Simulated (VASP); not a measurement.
# HfC (P1) in VASP: a series of runs

Runs on HfC. Level: PBE+U. Tasks: single point.

All numbers are computed with VASP 6.6.1; they aren't measurements. Logs are shortened: lines on timing, memory, paths and dates and some standing lists are left out, and cuts for length are marked.

## 1. The structure

The typed cell holds 8 atoms: a = 2.953 Å, b = 5.508 Å, c = 5.210 Å, α = 109.81°, β = 87.82°, γ = 90.09°.

The cell was built by a generator and needn't be a form met in nature.

## 2. Single point, PBE+U

INCAR

```
PREC = Accurate
ENCUT = 520
EDIFF = 1E-6
ISMEAR = 0
SIGMA = 0.1
LREAL = False
LASPH = True
NELM = 150
ALGO = Fast
ISIF = 2
LWAVE = False
LCHARG = False
LMAXMIX = 4
LDAU = True
LDAUTYPE = 2
LDAUL = 2 -1
LDAUU = 1 0
LDAUJ = 0 0
LDAUPRINT = 1
GGA = PE
NBANDS = 38
```

KPOINTS

```
regular mesh
0
Gamma
  5 3 3
```

POSCAR

```
HfC
1.0
   -2.0544530000      0.0363480000      2.1207970000
    2.2740150000     -4.4753550000      2.2676630000
    2.0178080000      4.2918430000      2.1568470000
Hf C
4 4
Direct
    0.9931708487      0.0055265935      0.0116191794
    0.9828259183      0.5001183963      0.4914149024
    0.5205336974      0.9904163050      0.4894224239
    0.5289065003      0.4905123025      0.9817020315
    1.0072095240      0.2327428118      0.7389568199
   -0.0192920021      0.7465744550      0.2493413542
    0.4917093925      0.2734136899      0.2719099163
    0.4698503229      0.7587919104      0.7374929723
```

Potentials or basis: VASP PAW PBE potentials, release 64 (Hf_pv, C).

On the command line:

```console
cat potpaw_PBE.64/Hf_pv/POTCAR potpaw_PBE.64/C/POTCAR > POTCAR
mpirun -np 1 vasp_std > vasp.out
```

OUTCAR:

```text
PREC = Accurate
   ENCUT = 520
   EDIFF = 1E-6
   ISMEAR = 0
   LREAL = False
   LASPH = True
   NELM = 150
   ISIF = 2
   GGA = PE

 ion  position               nearest neighbor table
   1  0.993  0.006  0.012-   8 2.10   7 2.17   6 2.18   5 2.19   7 2.23   8 2.26   3 2.83   2 3.01
                             3 3.01   4 3.06   3 3.06   3 3.08   4 3.11   4 3.15   2 3.16   4 3.20
   2  0.983  0.500  0.491-   7 2.01   7 2.03   8 2.14   6 2.14   8 2.15   5 2.27   4 2.86   4 3.00
                             1 3.01   3 3.03   4 3.04   4 3.09   3 3.12   3 3.13   1 3.16   3 3.22
   3  0.521  0.990  0.489-   6 1.99   8 2.10   5 2.11   5 2.12   6 2.22   7 2.22   1 2.83   1 3.01
                             2 3.03   1 3.06   4 3.06   1 3.08   4 3.10   2 3.12   2 3.13   2 3.22
   4  0.529  0.491  0.982-   5 2.06   6 2.13   5 2.22   7 2.22   6 2.25   8 2.26   2 2.86   2 3.00
                             2 3.04   1 3.06   3 3.06   2 3.09   3 3.10   1 3.11   1 3.15   1 3.20
   5  0.007  0.233  0.739-   4 2.06   3 2.11   3 2.12   1 2.19   4 2.22   2 2.27
   6  0.981  0.747  0.249-   3 1.99   4 2.13   2 2.14   1 2.18   3 2.22   4 2.25
   7  0.492  0.273  0.272-   2 2.01   2 2.03   1 2.17   3 2.22   4 2.22   1 2.23
   8  0.470  0.759  0.737-   1 2.10   3 2.10   2 2.14   2 2.15   1 2.26   4 2.26

  LATTYP: Found a triclinic cell.
 ALAT       =     5.2099380460
 B/A-ratio  =     1.0572830640
 C/A-ratio  =     0.5667906156
 COS(alpha) =     0.0015538150
 COS(beta)  =     0.0380081872
 COS(gamma) =     0.3389743732

  Lattice vectors:

 A1 = (   2.0178080000,   4.2918430000,   2.1568470000)
 A2 = (  -2.2740150000,   4.4753550000,  -2.2676630000)
 A3 = (  -2.0544530000,   0.0363480000,   2.1207970000)

Analysis of symmetry for initial positions (statically):
=====================================================================
 Subroutine PRICEL returns:
 Original cell was already a primitive cell.

 Routine SETGRP: Setting up the symmetry group for a
 triclinic supercell.

 Subroutine GETGRP returns: Found  1 space group operations
 (whereof  1 operations were pure point group operations)
 out of a pool of  2 trial point group operations.

The static configuration has the point symmetry C_1 .

Analysis of symmetry for dynamics (positions and initial velocities):
=====================================================================
 Subroutine PRICEL returns:
 Original cell was already a primitive cell.

 Routine SETGRP: Setting up the symmetry group for a
 triclinic supercell.

 Subroutine GETGRP returns: Found  1 space group operations
 (whereof  1 operations were pure point group operations)
 out of a pool of  2 trial point group operations.

The dynamic configuration has the point symmetry C_1 .

 Subroutine INISYM returns: Found  1 space group operations
 (whereof  1 operations are pure point group operations),
 and found     1 'primitive' translations

----------------------------------------------------------------------------------------

                                     Primitive cell

  volume of cell :      79.6639

  direct lattice vectors                    reciprocal lattice vectors
    -2.054453000  0.036348000  2.120797000    -0.243336266 -0.004129775  0.235867547
     2.274015000 -4.475355000  2.267663000     0.113272557 -0.109340678  0.111603072
     2.017808000  4.291843000  2.156847000     0.120176738  0.119019209  0.114377449

  length of vectors
     2.952943992  5.508379261  5.209938046     0.338914581  0.192980055  0.204181834

  position of ions in fractional coordinates (direct lattice)
     0.993170849  0.005526594  0.011619179
     0.982825918  0.500118396  0.491414902
     0.520533697  0.990416305  0.489422424
     0.528906500  0.490512303  0.981702031
[... 72 lines left out ...]
   ions per type =               4   4
   NGX,Y,Z   is equivalent  to a cutoff of  13.51, 12.68, 12.76 a.u.
   NGXF,Y,Z  is equivalent  to a cutoff of  27.02, 25.35, 25.53 a.u.
 SYSTEM =  unknown system
   PREC   = accura    normal or accurate (medium, high low for compatibility)
   ISTART =      0    job   : 0-new  1-cont  2-samecut
   ICHARG =      2    charge: 1-file 2-atom 10-const
   ISPIN  =      1    spin polarized calculation?
   LNONCOLLINEAR =      F non collinear calculations
   LSORBIT =      F    spin-orbit coupling
   LASPH  =      T    aspherical Exc in radial PAW
   ENCUT  =  520.0 eV  38.22 Ry    6.18 a.u.   5.49 10.24  9.69*2*pi/ulx,y,z
   NELM   =    150;   NELMIN=  2; NELMDL= -5     # of ELM steps
   EDIFF  = 0.1E-05   stopping-criterion for ELM
   LREAL  =      F    real-space projection
   EDIFFG = 0.1E-04   stopping-criterion for IOM
   NSW    =      0    number of steps for IOM
   IBRION =     -1    ionic relax: 0-MD 1-quasi-New 2-CG
   NFREE  =      0    steps in history (QN), initial steepest desc. (CG)
   ISIF   =      2    stress and relaxation
   ISYM   =      2    0-nonsym 1-usesym 2-fastsym
   POTIM  = 0.5000    time-step for ionic-motion
   TEBEG  =    0.0;   TEEND  =   0.0 temperature during run
   PSTRESS=    0.0 pullay stress
   NELECT =      56.0000    total number of electrons
   NUPDOWN=      -1.0000    fix difference up-down
   EMIN   =  10.00;   EMAX   =-10.00  energy-range for DOS
   EFERMI =   0.00;   METHOD = LEGACY
   ISMEAR =     0;   SIGMA  =   0.10  broadening in eV -4-tet -1-fermi 0-gaus
   EFERMI_NEDOS =   21; number of points for ismear=-14 and -15
   IALGO  =     68    algorithm
   IMIX   =      4    mixing-type and parameters
     AMIX     =   0.40;   BMIX     =  1.00
     AMIX_MAG =   1.60;   BMIX_MAG =  1.00
  volume/ion in A,a.u.               =       9.96        67.20
  Fermi-wavevector in a.u.,A,eV,Ry     =   1.455628  2.750738 28.828739  2.118853
  Thomas-Fermi vector in A             =   2.572640
   LORBIT       =      0    0 simple, 1 ext, 2 COOP (PROOUT), +10 PAW based schemes
 LDA+U is selected, type is set to LDAUTYPE =  2
   angular momentum for each species LDAUL =     2   -1
   U (eV)           for each species LDAUU =   1.0  0.0
   J (eV)           for each species LDAUJ =   0.0  0.0
   GGA     = PE    functional components
   LHFCALC =     F    Hartree Fock is set to
   AEXX    =    0.0000 exact exchange contribution
   IVDW    =     0    specifies the selected vdW correction
   LEPSILON=     F    determine dielectric tensor
   LRPA    =     F    only Hartree local field effects (RPA)
 non-spin polarized calculation
 RMM-DIIS sequential band-by-band and
 Gauss-broadening in eV      SIGMA  =   0.10
  energy-cutoff  :      520.00
  volume of cell :       79.66
 maximum number of plane-waves:      2167
 NGX is ok and might be reduce to    24
   NGX = 11   NGY = 21   NGZ = 19

atom =   1  type =  1  l = 2

 onsite density matrix

spin component  1
[... 116 lines left out ...]
  o =  0.1479  v =  0.0379 -0.9978 -0.0189  0.0396 -0.0322  0.0000  0.0000  0.0000  0.0000  0.0000      0.0000  0.0000  0.0000  0.0000  0.0000  0.0000  0.0000  0.0000  0.0000  0.0000
  o =  0.1479  v =  0.0000  0.0000  0.0000  0.0000  0.0000  0.0379 -0.9978 -0.0189  0.0396 -0.0322      0.0000  0.0000  0.0000  0.0000  0.0000  0.0000  0.0000  0.0000  0.0000  0.0000
  o =  0.1624  v =  0.9940  0.0390  0.0121  0.0841  0.0563  0.0000  0.0000  0.0000  0.0000  0.0000      0.0000  0.0000  0.0000  0.0000  0.0000  0.0000  0.0000  0.0000  0.0000  0.0000
  o =  0.1624  v =  0.0000  0.0000  0.0000  0.0000  0.0000  0.9940  0.0390  0.0121  0.0841  0.0563      0.0000  0.0000  0.0000  0.0000  0.0000  0.0000  0.0000  0.0000  0.0000  0.0000
  o =  0.1716  v = -0.0855  0.0365 -0.0146  0.9956  0.0011  0.0000  0.0000  0.0000  0.0000  0.0000      0.0000  0.0000  0.0000  0.0000  0.0000  0.0000  0.0000  0.0000  0.0000  0.0000
  o =  0.1716  v =  0.0000  0.0000  0.0000  0.0000  0.0000 -0.0855  0.0365 -0.0146  0.9956  0.0011      0.0000  0.0000  0.0000  0.0000  0.0000  0.0000  0.0000  0.0000  0.0000  0.0000
  o =  0.2722  v =  0.0000  0.0000  0.0000  0.0000  0.0000  0.0498  0.0384 -0.6516 -0.0059 -0.7559      0.0000  0.0000  0.0000  0.0000  0.0000  0.0000  0.0000  0.0000  0.0000  0.0000
  o =  0.2722  v =  0.0498  0.0384 -0.6516 -0.0059 -0.7559  0.0000  0.0000  0.0000  0.0000  0.0000      0.0000  0.0000  0.0000  0.0000  0.0000  0.0000  0.0000  0.0000  0.0000  0.0000
  o =  0.3053  v =  0.0000  0.0000  0.0000  0.0000  0.0000 -0.0262 -0.0082 -0.7581 -0.0138  0.6515      0.0000  0.0000  0.0000  0.0000  0.0000  0.0000  0.0000  0.0000  0.0000  0.0000
  o =  0.3053  v = -0.0262 -0.0082 -0.7581 -0.0138  0.6515  0.0000  0.0000  0.0000  0.0000  0.0000      0.0000  0.0000  0.0000  0.0000  0.0000  0.0000  0.0000  0.0000  0.0000  0.0000

 number of electron      56.0000001 magnetization

 Free energy of the ion-electron system (eV)
  ---------------------------------------------------
  ext. energy  EPLUGINS =         0.00000000
  ---------------------------------------------------
  free energy    TOTEN  =       -74.60606538 eV

  energy without entropy =      -74.60265851  energy(sigma->0) =      -74.60436194

 E-fermi :   8.1643     XC(G=0): -13.4730

 val. band max:        8.1149996262   @ k =   0.0000   0.0000   0.0000
 cond. band min:       8.2428971883   @ k =   0.4000   0.3333   0.3333
 fundamental gap:      0.1278975621
 Fermi energy:         8.1642641066

 k-point     1 :       0.0000    0.0000    0.0000
  band No.  band energies     occupation
      1     -22.2544      2.00000
      2     -22.1465      2.00000
      3     -22.0231      2.00000
      4     -21.1931      2.00000
      5     -21.0406      2.00000
      6     -20.9308      2.00000
[... 932 lines left out ...]
     37      15.1512      0.00000
     38      15.6882      0.00000

------------------------ aborting loop because EDIFF is reached ----------------------------------------

  FORCE on cell =-STRESS in cart. coord.  units (eV):
  Direction    XX          YY          ZZ          XY          YZ          ZX
  --------------------------------------------------------------------------------------
  -------------------------------------------------------------------------------------
  Total       61.3750423     38.9882802     44.7016552      5.9575736      2.6575199     -4.8872887
  in kB     1234.3575180    784.1212816    899.0270655    119.8170378     53.4472899    -98.2917698
  external PRESSURE =     972.5019550 kB  Pullay stress =       0.0000000 kB

 VOLUME and BASIS-vectors are now :
 -----------------------------------------------------------------------------
  energy-cutoff  :      520.00
  volume of cell :       79.66
      direct lattice vectors                 reciprocal lattice vectors
    -2.054453000  0.036348000  2.120797000    -0.243336266 -0.004129775  0.235867547
     2.274015000 -4.475355000  2.267663000     0.113272557 -0.109340678  0.111603072
     2.017808000  4.291843000  2.156847000     0.120176738  0.119019209  0.114377449

 POSITION                                       TOTAL-FORCE (eV/Angst)
 -----------------------------------------------------------------------------------
     -2.00441      0.06123      2.14391        -1.148475     -1.427320     -1.079660
      0.10969     -0.09341      4.27838         1.196102      0.319630      2.039144
      2.17037     -2.31302      4.40549         3.183098      0.082650     -0.359848
      2.00971      2.03732      4.35140         2.968274      0.100860     -0.770746
      2.00552      2.13014      2.13689         0.604240     -0.311471      1.084917
      0.18603     -2.23541      4.31065        -3.091324     -0.635582      0.385924
      0.16021     -0.03876      2.24929        -3.174837     -0.180302     -2.758447
      2.24834     -0.21358      4.30780        -0.537079      2.051535      1.458716
 -----------------------------------------------------------------------------------
    total drift:                                0.000030     -0.000036      0.000089

  FREE ENERGIE OF THE ION-ELECTRON SYSTEM (eV)
  ---------------------------------------------------
  free  energy   TOTEN  =       -74.6060653758 eV

  energy  without entropy=      -74.6026585063  energy(sigma->0) =      -74.60436194
```

It took 43 s on 1 thread of Intel Xeon 6975P-C (Granite Rapids), shared host; peak memory 0.21 GiB.

What came out:

```
Free energy            : -74.6061 eV
Pressure               : 97.3 GPa
Largest force          : 4.210 eV/Å
Band gap on the k mesh : none (metal or under the smearing width)
```

Forces on the atoms (eV/Å):
```
Hf  -1.148 -1.427 -1.080
Hf   1.196  0.320  2.039
Hf   3.183  0.083 -0.360
Hf   2.968  0.101 -0.771
C    0.604 -0.311  1.085
C   -3.091 -0.636  0.386
C   -3.175 -0.180 -2.758
C   -0.537  2.052  1.459
```

Eigenvalues of the final occupation matrices:
| site | spin | trace | eigenvalues |
| --- | --- | --- | --- |
| site 1 d | 1 | 1.06 | 0.15 0.17 0.17 0.27 0.31 |
| site 1 d | 2 | 1.06 | 0.15 0.17 0.17 0.27 0.31 |
| site 2 d | 1 | 1.14 | 0.15 0.17 0.18 0.30 0.35 |
| site 2 d | 2 | 1.14 | 0.15 0.17 0.18 0.30 0.35 |
| site 3 d | 1 | 1.14 | 0.15 0.17 0.18 0.29 0.34 |
| site 3 d | 2 | 1.14 | 0.15 0.17 0.18 0.29 0.34 |
| site 4 d | 1 | 1.06 | 0.15 0.16 0.17 0.27 0.31 |
| site 4 d | 2 | 1.06 | 0.15 0.16 0.17 0.27 0.31 |

Caveat: the k mesh is coarse (spacing up to 0.43 Å⁻¹), so the values aren't converged; the pressure on the cell as given is tens of GPa; U without spin polarisation on a metal has little footing; the U is typed as a test and isn't derived for this compound; forces of over 1 eV/Å show positions far from the minimum, so gaps and moduli don't describe the material at rest. Spin-orbit coupling is left out, which matters for the levels of Hf.

## 3. Single point, PBE+U

INCAR

```
SYSTEM = HfC
PREC = Accurate
ENCUT = 520
EDIFF = 1E-6
ISMEAR = 0
SIGMA = 0.1
LREAL = .False.
LASPH = .True.
NELM = 150
ALGO = Normal
ISIF = 2
LWAVE = .False.
LCHARG = .True.
LMAXMIX = 4
LDAU = .True.
LDAUTYPE = 2
LDAUL = 2 -1
LDAUU = 1 0
LDAUJ = 0 0
LDAUPRINT = 1
GGA = PE
LELF = .True.
LVHAR = .True.
NBANDS = 38
```

KPOINTS

```
regular mesh
0
Gamma
  5 3 3
  0 0 0
```

POSCAR

```
HfC
1.0
   -2.0544530000      0.0363480000      2.1207970000
    2.2740150000     -4.4753550000      2.2676630000
    2.0178080000      4.2918430000      2.1568470000
Hf C
4 4
Direct
    0.9964921304      0.0010915190     -0.0004519180
    0.9821842230      0.5019073810      0.4950081527
    0.5291141039      1.0040647997      0.5069524170
    0.5089669430      0.4822141675      0.9758254566
    1.0371864749      0.2282155449      0.7292687374
    0.0404206094      0.7220552615      0.2199335848
    0.4895160591      0.2523404077      0.2411621244
    0.5113365337      0.7687241526      0.7601469624
```

Potentials or basis: VASP PAW PBE potentials, release 64 (Hf_pv, C).

On the command line:

```console
cat potpaw_PBE.64/Hf_pv/POTCAR potpaw_PBE.64/C/POTCAR > POTCAR
mpirun -np 1 vasp_std > vasp.out
```

It took 52 s on 1 thread of Intel Xeon 6975P-C (Granite Rapids), shared host; peak memory 0.21 GiB.

The run converged. Its results:

```yaml
Free_energy: -74.4816 eV
Pressure: 97.8 GPa
Largest_force: 5.437 eV/Å
Band_gap_on_the_k_mesh: none (metal or under the smearing width)
```

Forces on the atoms (eV/Å):
```
Hf  -0.601  1.364  0.624
Hf  -1.569 -0.873  0.804
Hf  -3.910 -0.884 -3.673
Hf   0.908  0.285  2.455
C    2.988 -0.806  0.316
C    3.702 -0.150  0.895
C    0.045  0.675  0.897
C   -1.562  0.389 -2.318
```

Stress tensor (GPa, compression positive):
```
124.91  11.99 -10.26
 11.99  76.96   5.92
-10.26   5.92  91.64
```

Levels at points of the mesh, in eV from the Fermi level:
| k point | band 24 | band 25 | band 26 | band 27 | band 28 | band 29 | band 30 | band 31 | band 32 | band 33 |
| --- | --- | --- | --- | --- | --- | --- | --- | --- | --- | --- |
| (0.00, 0.00, 0.00) | -2.81 | -0.42 | 0.16 | 0.47 | 0.57 | 0.95 | 1.27 | 1.58 | 2.16 | 3.67 |

Eigenvalues of the final occupation matrices:
| site | spin | trace | eigenvalues |
| --- | --- | --- | --- |
| site 1 d | 1 | 1.12 | 0.15 0.17 0.18 0.29 0.34 |
| site 1 d | 2 | 1.12 | 0.15 0.17 0.18 0.29 0.34 |
| site 2 d | 1 | 1.06 | 0.15 0.17 0.17 0.27 0.31 |
| site 2 d | 2 | 1.06 | 0.15 0.17 0.17 0.27 0.31 |
| site 3 d | 1 | 1.11 | 0.15 0.17 0.18 0.29 0.33 |
| site 3 d | 2 | 1.11 | 0.15 0.17 0.18 0.29 0.33 |
| site 4 d | 1 | 1.12 | 0.15 0.17 0.18 0.29 0.33 |
| site 4 d | 2 | 1.12 | 0.15 0.17 0.18 0.29 0.33 |

Caveat: the k mesh is coarse (spacing up to 0.43 Å⁻¹), so the values aren't converged; the pressure on the cell as given is tens of GPa; U without spin polarisation on a metal has little footing; the U is typed as a test and isn't derived for this compound; forces of over 1 eV/Å show positions far from the minimum, so gaps and moduli don't describe the material at rest. Spin-orbit coupling is left out, which matters for the levels of Hf.

## 4. Single point, PBE+U

INCAR

```
SYSTEM = HfC
PREC     = Accurate       ! precision mode
ENCUT    = 520            ! plane-wave cutoff, eV
EDIFF    = 1E-7           ! SCF threshold, eV
ISMEAR   = 0              ! smearing method
SIGMA    = 0.1            ! smearing width, eV
LREAL    = .False.        ! projectors in reciprocal space
LASPH    = .True.         ! aspherical terms in the spheres
NELM     = 150            ! most SCF steps
ALGO     = Normal         ! electronic algorithm
ISIF     = 2              ! what is computed and relaxed
LWAVE    = .False.        ! write WAVECAR
LCHARG   = .False.        ! write CHGCAR
LMAXMIX  = 4              ! l up to which the mixer works
LDAU     = .True.         ! DFT+U
LDAUTYPE = 2            
LDAUL    = 2 -1           ! shell
LDAUU    = 1 0            ! U, eV
LDAUJ    = 0 0          
LDAUPRINT= 1            
GGA      = PE             ! functional
NBANDS   = 38             ! bands
```

KPOINTS is that of step 3.

POSCAR

```
HfC
1.0
   -2.0544530000      0.0363480000      2.1207970000
    2.2740150000     -4.4753550000      2.2676630000
    2.0178080000      4.2918430000      2.1568470000
Hf C
4 4
Direct
    1.0020520080     -0.0044690439     -0.0106663138
    0.9867583135      0.5037817188      0.4966906625
    0.5364174893      1.0107937084      0.5151176253
    0.4922984804      0.4784041690      0.9751695075
    0.9984831469      0.2695222374      0.7509421540
    0.0292584654      0.7541894386      0.2448176665
    0.5106131243      0.2286866371      0.2248805744
    0.5286793865      0.7303415404      0.7450680806
```

On the command line:

```console
cat potpaw_PBE.64/Hf_pv/POTCAR potpaw_PBE.64/C/POTCAR > POTCAR
mpirun -np 1 vasp_std > vasp.out
```

It took 42 s on 1 thread of Intel Xeon 6975P-C (Granite Rapids), shared host; peak memory 0.21 GiB.

It converged, with:

* Free energy: -74.0980 eV
* Pressure: 99.9 GPa
* Largest force: 6.948 eV/Å
* Band gap on the k mesh: none (metal or under the smearing width)

Forces on the atoms (eV/Å):
```
Hf  -1.014  2.165  0.835
Hf  -4.514 -1.687 -0.344
Hf  -2.241 -1.367 -4.573
Hf   4.631  0.932  5.095
C   -3.336  1.073 -1.525
C    0.745  0.480 -0.454
C    2.691  0.260  1.504
C    3.038 -1.857 -0.539
```

Stress tensor (GPa, compression positive):
```
128.00  12.53  -9.47
 12.53  77.18   5.65
 -9.47   5.65  94.44
```

Levels at points of the mesh, in eV from the Fermi level:
```csv
k point,band 25,band 26,band 27,band 28,band 29,band 30,band 31,band 32
"(0.00, 0.00, 0.00)",-0.69,0.16,0.49,0.84,0.98,1.16,1.62,2.06
```

Eigenvalues of the final occupation matrices:
| site | spin | trace | eigenvalues |
| --- | --- | --- | --- |
| site 1 d | 1 | 1.11 | 0.15 0.17 0.18 0.29 0.33 |
| site 1 d | 2 | 1.11 | 0.15 0.17 0.18 0.29 0.33 |
| site 2 d | 1 | 1.10 | 0.15 0.17 0.17 0.28 0.33 |
| site 2 d | 2 | 1.10 | 0.15 0.17 0.17 0.28 0.33 |
| site 3 d | 1 | 1.07 | 0.15 0.16 0.17 0.27 0.30 |
| site 3 d | 2 | 1.07 | 0.15 0.16 0.17 0.27 0.30 |
| site 4 d | 1 | 1.16 | 0.15 0.17 0.18 0.30 0.34 |
| site 4 d | 2 | 1.16 | 0.15 0.17 0.18 0.30 0.34 |

Caveat: the k mesh is coarse (spacing up to 0.43 Å⁻¹), so the values aren't converged; the pressure on the cell as given is tens of GPa; U without spin polarisation on a metal has little footing; the U is typed as a test and isn't derived for this compound; forces of over 1 eV/Å show positions far from the minimum, so gaps and moduli don't describe the material at rest.
